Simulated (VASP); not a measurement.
Here is a VASP 6.6.1 calculation.

File INCAR:

```
SYSTEM = Ir
ALGO = Normal ; EDIFF = 1E-7
ENCUT = 520 ; GGA = RP
ISIF = 2 ; ISMEAR = -1
LASPH = .TRUE. ; LCHARG = .FALSE.
LREAL = .FALSE. ; LWAVE = .FALSE.
NBANDS = 10 ; NELM = 80
PREC = Accurate ; SIGMA = 0.1
```

KPOINTS

```
k-points
0
G
  16 16 16
  0 0 0
```

POSCAR

```
Ir
1.0
   -1.5197893370      1.5197893370      1.5197893370
    1.5197893370     -1.5197893370      1.5197893370
    1.5197893370      1.5197893370     -1.5197893370
Ir
1
Direct
    0.0000000000      0.0000000000      0.0000000000
```

Potentials or basis: VASP PAW PBE potentials, release 64 (Ir).

The run is started by

```sh
$ cat potpaw_PBE.64/Ir/POTCAR > POTCAR
$ mpirun -np 1 vasp_std > vasp.out
```

Q: Predict the pressure.

A: 30.7 GPa.

Q: What does it give for the band gap on the k mesh?

A: None (metal or under the smearing width).

Caveat: the pressure on the cell as given is tens of GPa; the PAW data sets were made with another functional, which shifts forces and pressure a little. The run has no spin-orbit coupling, so splittings on Ir are missing.

Run time: the RPBE single point behind this took 9.5 s (wall time) on one MPI rank of Intel Xeon Platinum 8488C (Sapphire Rapids). The host was shared with other jobs.
